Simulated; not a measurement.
Input

```yaml
crystal:
  lattice:
    - [4.9351923036, 0.0, 0.0]
    - [0.0, 4.9351923036, 0.0]
    - [0.0, 0.0, 4.9351923036]
  atoms:
    - { symbol: Si, position: [1.0, 1.0, 0.0] }
    - { symbol: Si, position: [0.5, 0.5, 0.5] }
    - { symbol: Si, position: [0.25, 1.0, 0.5] }
    - { symbol: Si, position: [0.75, 1.0, 0.5] }
    - { symbol: Si, position: [0.5, 0.25, 1.0] }
    - { symbol: Si, position: [0.5, 0.75, 1.0] }
    - { symbol: Si, position: [0.0, 0.5, 0.25] }
    - { symbol: Si, position: [1.0, 0.5, 0.75] }
hamiltonian:
  xc: rpbe
  pseudopotentials:
    kind: paw
    paw:
      Si: "pseudopotentials/Si.paw"
basis:
  ecutwfc: 420
  fft_grid_basis: typed
kpoints:
  mp_grid: { grid: [7, 7, 7], shift: [0, 0, 0] }
magnetization:
  spin_polarized: false
scf:
  occupations: { method: fermi_dirac, width: 0.1 }
```

and its output:

```
Engine: dft, aarch64-unknown-linux-gnu
Pseudopotentials: kind: paw
Pseudopotential: Si, paw, valence charge 4, recommended cutoff 420 eV (normal) 
Functional definition: RPBE
  parameter kappa = 0.804
  parameter beta = 0.06672455060314922
  exchange = rpbe_x(kappa = kappa, mu = beta*pi^2/3)
  correlation = pbe_c(beta = beta)
Crystal: 8 atoms, lattice volume = 120.202 Å³
Basis set: ecut = 420 eV, 2373 PW (Γ)
Bands: 24, of which v1, the nominal top of the filled ones, is band 16 counted from 1 (15 counted from 0)
Symmetry: 48 space group operations
Space group: Pm-3n (ITA 223), of the structure as read, at distance tolerance 4.9e-5 Å
k-points: 20 of 343
Non-local potential: Si, projectors of the file, l = 0: 2, l = 1: 2, l = 2: 2
PAW form: soft (Blöchl's): semilocal exchange-correlation on the pseudo side does not see the compensation charge
PAW frozen core: Si, regenerated for the run's functional, and the local potential with it (the file was generated under x = pbe(κ = 0.804, μ = 0.2195149727645171), c = pbe(β = 0.06672455060314922))
PAW one-centre angular grid: Si, 110 points (default); XC on 64 Gauss nodes
Initial density: superposition of atomic densities (neutral atoms: chi_scale 0, normalization atom), corrected by the library's trained network
Initial wavefunctions: pseudopotential atomic-orbital guess
Functional: x = rpbe, c = pbe(β = 0.06672455060314922)
SCF iter   1: F=—  HF=-5106.278332 eV  |F-HF|=—  |Δ(HF+E_count)|=         —  Δρ=3.31e-3  dr2=1.27e-2  ethr=1.77e-3  ⟨swp⟩=6.3  Hψ=2597  notcnv=0
SCF iter   2: F=—  HF=-5106.276546 eV  |F-HF|=—  |Δ(HF+E_count)|=   1.79e-3  Δρ=2.09e-3  dr2=5.25e-3  ethr=3.97e-5  ⟨swp⟩=1.2  Hψ=644  notcnv=0
SCF iter   3: F=—  HF=-5106.274949 eV  |F-HF|=—  |Δ(HF+E_count)|=   1.60e-3  Δρ=1.23e-4  dr2=7.53e-6  ethr=1.64e-5  ⟨swp⟩=2.1  Hψ=818  notcnv=0
SCF iter   4: F=—  HF=-5106.274952 eV  |F-HF|=—  |Δ(HF+E_count)|=   3.82e-6  Δρ=2.38e-5  dr2=6.17e-7  ethr=2.35e-8  ⟨swp⟩=2.0  Hψ=820  notcnv=0
iter 5 did not close the SCF: its close was put off for the readings that it lacked (scf_convergence_deferred on its scf_iter line)
SCF iter   5: F=-5106.274952 eV  HF=-5106.274952 eV  |F-HF|=1.39e-9  |Δ(HF+E_count)|=   6.33e-8  Δρ=4.31e-6  dr2=1.24e-8  ethr=1.93e-9  ⟨swp⟩=2.1  Hψ=831  notcnv=0
SCF iter   6: F=-5106.274952 eV  HF=-5106.274952 eV  |F-HF|=6.37e-12  |Δ(HF+E_count)|=   2.12e-9  Δρ=4.07e-7  dr2=1.59e-10  ethr=3.89e-11  ⟨swp⟩=1.0  Hψ=1378  notcnv=0
SCF 1 converged in 6 iterations: F = -5106.274952 eV  dr2 = 1.59e-10
SCF converged after 6 iterations
Free energy (F): -5106.274952 eV
Harris-Foulkes:  -5106.274952 eV  (|F-HF|=6.37e-12)
Internal energy: -5106.174572 eV  (E = F + TS)
E sigma→0 (E₀):  -5106.224762 eV
Entropy (-TS):   -0.100381 eV (-12.548 meV/atom)
Fermi energy:    10.331576 eV
--- Per-component energies (eV) ---
  E_band       = 150.566216
  E_kinetic    = 322.469915
  E_local      = 10.928483  (includes V_loc(G=0)·N_el)
  E_nonlocal   = 198.517741
  E_hartree    = 4.913833
  E_xc         = -446.683769
  E_vxc        = -379.009322  (∫ρ·V_xc dr)
  E_paw        = -4119.885845  (= ΣΔE_a)
  E_vpaw       = -12.168339  (= ΣTr[D̂ρ^β])
  E_aug_tail   = 0.000057  (compensation charges beyond the density's cutoff)
  E_ewald      = -1076.243122
  E_core_change = -0.191865  (= ΣΔE_core)
  E_smearing   = -0.100381  (= −TS)
  E_closure    = 0.000000  (closes the sum)
  Σ components = -5106.274952   (vs F -5106.274952, Δ=0.00e0)
```

Command:

```sh
dft run input.yaml --threads 4 --pin off --max-ram 8192MiB --backend cpu --events-out ev --progress --plain --runs-dir out
```

On 4 threads of Arm Neoverse V1 (shared host) this took about 0.96 s of wall time and 3.3 s of CPU time, with 0.39 GiB at the peak.
